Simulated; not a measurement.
The calculation used an electronic-structure code, DFT PBE, scalar-relativistic, plane waves, PAW. All cells share a 420 eV cutoff and Γ-centred k meshes spaced at most about 0.3 Å⁻¹ (about 0.25 or finer for metals, 2π included). No spin polarisation.

Temperature and zero-point effects are left out.

Two relaxed structures of BeZn2Te3:

A.

Space group P-3m1 (No. 164). a = 3.969 Å, b = 3.969 Å, c = 9.860 Å, α = 90.00°, β = 90.00°, γ = 120.00°
```
atom  site  symmetry       x       y       z
  Be    1b      -3m.  0.0000  0.0000  0.5000
  Zn    2d       3m.  0.6667  0.3333  0.8294
  Te    2d       3m.  0.3333  0.6667  0.6487
  Te    1a      -3m.  0.0000  0.0000  0.0000
```

B.

Space group I4/mmm (No. 139). a = 4.007 Å, b = 4.007 Å, c = 16.852 Å, α = 90.00°, β = 90.00°, γ = 90.00°
| atom | site | symmetry | x | y | z |
| --- | --- | --- | --- | --- | --- |
| Be | 2b | 4/mmm | 0.5000 | 0.5000 | 0.0000 |
| Zn | 4e | 4mm | 0.5000 | 0.5000 | 0.3326 |
| Te | 2a | 4/mmm | 0.0000 | 0.0000 | 0.0000 |
| Te | 4e | 4mm | 0.5000 | 0.5000 | 0.1573 |

Task: Which is lower in energy, and by how much?

Result: A is lower, by 14 meV/atom. A has Be and Zn ordered on rock salt sites, space group P-3m1 (No. 164), 22.4 Å³/atom and no gap on its mesh; B has Be and Zn ordered on rock salt sites, space group I4/mmm (No. 139), 22.5 Å³/atom and no gap. In A, around Be lie 6 Te at 2.72 Å; around Zn lie 6 Te at 2.84–2.90 Å; around Te on a site of symmetry 3m lie 3 Be at 2.72 Å and 3 Zn at 2.90 Å; 1 more site not described. In B, Be has 2 Te at 2.65 Å and 4 Te at 2.83 Å; Zn is surrounded by 6 Te at 2.82–2.95 Å; around Te on a site of symmetry 4/mmm lie 2 Zn at 2.82 Å and 4 Be at 2.83 Å; 1 more site not described. Both come from invented guesses. The lowest form computed isn't among them: it has Be and Zn ordered on zinc blende sites, space group P3m1 (No. 156), 27.2 Å³/atom and lies 0.35 eV/atom below the best shown.

For metals, differences of a few meV/atom aren't resolved. Spin–orbit coupling, which can matter for Te, is left out. Cells relaxed within their symmetry can be saddle points. Some types were kept out of the candidates beforehand, so the set may lack a known form.
